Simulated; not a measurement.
# Calculated with an electronic-structure code: EuO, relaxation

The input file (plane waves):

```yaml
crystal:
  lattice:
    - [0.0, 2.57231164, 2.57231164]
    - [2.57231164, 0.0, 2.57231164]
    - [2.57231164, 2.57231164, 0.0]
  atoms:
    - { symbol: Eu, position: [0.0, 0.0, 0.0], spin: 7.0 }
    - { symbol: O, position: [0.5, 0.5, 0.5] }
kpoints:
  mp_grid: { grid: [8, 8, 8], shift: [0, 0, 0] }
magnetization:
  spin_polarized: true
scf:
  occupations: { method: fermi_dirac, width: 0.0516 }
  lower_state_search: "off"
hamiltonian:
  pseudopotentials: { kind: paw }
  xc: pbe
  hubbard:
    sites: [{ species: Eu, l: f, u_eff: 2.6 }]
    projectors: all-electron-ortho-atomic
basis:
  ecutwfc: 420
  fft_grid_basis: typed
relax:
  max_steps: 60
  cell: { p_target: 0.0 }
output:
  forces: true
  stress: true
  eigenvalues: true
  bader: true
  populations: true
  elf: true
  write_potential: true
  volumetric_format: npy
  dos:
    e_range: [-12, 8]
    de: 0.05
    projected: { site_lists: { Eu: [Eu], O: [O] } }
checkpoint:
  read: saved_state
```

The command:

```bash
dft run input.yaml --threads 2 --pin off --max-ram 4096MiB --backend cpu --events-out ev --progress --plain --runs-dir out
```

Origin of the cell: a known structure type with other elements, at an estimated volume, so it need not be a known compound.

The saved state is a converged single point of the same cell, with its larger moments on Eu1 up.

Steps («new basis» is an SCF on plane waves selected anew at the same cell):

| step | ΔF (meV/atom) | max force component (eV/Å) | P (GPa) | volume (Å³) | SCF iterations | step was |
| --- | --- | --- | --- | --- | --- | --- |
| 1 | 0.0 | 0.000 | -1.33 | 34.04 | 10 | accepted |
| 2 | -1.5 | 0.000 | 1.31 | 33.09 | 7 | accepted |
| 3 | -1.7 | 0.000 | -0.03 | 33.56 | 6 | accepted |
| 4 | -1.1 | 0.000 | -0.09 | 33.56 | 8 | new basis |
| 5 | -1.2 | 0.000 | 0.00 | 33.53 | 5 | accepted |
| 6 | -1.1 | 0.000 | -0.01 | 33.53 | 6 | new basis |

The starting structure.

Space group Fm-3m (No. 225); the run's cell has a = 3.638 Å, b = 3.638 Å, c = 3.638 Å, α = 60.00°, β = 60.00°, γ = 60.00°. Shortest distances: Eu–O 2.57 Å.

The relaxed structure.

Space group Fm-3m (No. 225); the run's cell has a = 3.619 Å, b = 3.619 Å, c = 3.619 Å, α = 60.00°, β = 60.00°, γ = 60.00°. Shortest distances: Eu–O 2.56 Å.

```xyz
2
Lattice="0.0000 2.5593 2.5593 2.5593 0.0000 2.5593 2.5593 2.5593 0.0000" Properties=species:S:1:pos:R:3 pbc="T T T"
Eu    0.0000    0.0000    0.0000
O     2.5593    2.5593    2.5593
```

```
Free energy lowered by                                  : 1.1 meV/atom
Volume change                                           : -1.51 %
Final pressure                                          : -0.01 GPa
Relaxation steps listed                                 : 6
Site moments at the end (small spheres, which read low) : Eu1 +6.7 μB
Total moment                                            : 7.00 μB
```

Caveats: no spin-orbit coupling, though heavy elements are present; the magnetic state was chosen at the start cell and may not be the lowest after relaxing; the relaxation held the start's symmetry, so the end may be a saddle point.

It ran for 9.9 s of wall time on 2 CPU thread(s) of a shared host, from a saved density.
